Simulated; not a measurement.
The calculation used DFT PBE, scalar-relativistic, plane waves, PAW. Settings: cutoff 420 eV, Γ-centred meshes spaced at most about 0.3 Å⁻¹, and about 0.25 Å⁻¹ or finer for metals (2π included), Gaussian smearing. Spin is collinear in cells that carry moments; the others ran without spin or lost their moments.

Temperature and zero-point effects are left out.

Two relaxed structures of Sc3W:

A. (no moments)

```cif
data_structure
_symmetry_space_group_name_H-M 'Fm-3m'
_symmetry_Int_Tables_number 225
_cell_length_a 6.8859
_cell_length_b 6.8859
_cell_length_c 6.8859
_cell_angle_alpha 90.000
_cell_angle_beta 90.000
_cell_angle_gamma 90.000
_cell_volume 326.50
loop_
_atom_site_label
_atom_site_type_symbol
_atom_site_symmetry_multiplicity
_atom_site_Wyckoff_symbol
_atom_site_fract_x
_atom_site_fract_y
_atom_site_fract_z
_atom_site_occupancy
Sc1 Sc 8 c 0.25000 0.75000 0.75000 1
Sc2 Sc 4 b 0.50000 0.00000 0.00000 1
W1 W 4 a 0.00000 0.00000 0.00000 1
```

B. (parallel moments up to 0.3 μB)

```cif
data_structure
_symmetry_space_group_name_H-M 'P-6m2'
_symmetry_Int_Tables_number 187
_cell_length_a 3.0955
_cell_length_b 3.0955
_cell_length_c 10.2208
_cell_angle_alpha 90.000
_cell_angle_beta 90.000
_cell_angle_gamma 120.000
_cell_volume 84.81
loop_
_atom_site_label
_atom_site_type_symbol
_atom_site_symmetry_multiplicity
_atom_site_Wyckoff_symbol
_atom_site_fract_x
_atom_site_fract_y
_atom_site_fract_z
_atom_site_occupancy
Sc1 Sc 2 h 0.33333 0.66667 0.23018 1
Sc2 Sc 1 f 0.66667 0.33333 0.50000 1
W1 W 1 e 0.66667 0.33333 0.00000 1
```

Question: Which form is favoured at zero pressure, and by what margin per atom?

Answer: B is lower, by 13 meV/atom. A has the BiF3 (D0_3) type, space group Fm-3m (No. 225), 20.4 Å³/atom and no gap on its mesh; B has space group P-6m2 (No. 187), 21.2 Å³/atom and no gap. Counting all near atoms (those within 1.25 times the shortest distance at each site; a plus sign parts nearer from farther groups), A has Sc 8+6, W 8+6 and B has Sc 12, W 12. Their magnetic states differ too, which can make part of the margin. The lower one is the more open, so pressure narrows the difference. Even the lower one lies +0.29 eV/atom against the reference forms of the elements (uncorrected), so neither is stable at this level. Both come from invented guesses. The lowest form computed isn't among them: it has the Ni3Sn (D0_19) type, space group P6_3/mmc (No. 194), 20.7 Å³/atom and lies 82 meV/atom below the best shown.

For metals, differences of a few meV/atom aren't resolved. Spin–orbit coupling, which can matter for W, is left out. The magnetic state reached may not be the lowest. Cells relaxed within their symmetry can be saddle points. Some candidate types were left out of the draw beforehand, so a known form may be missing.
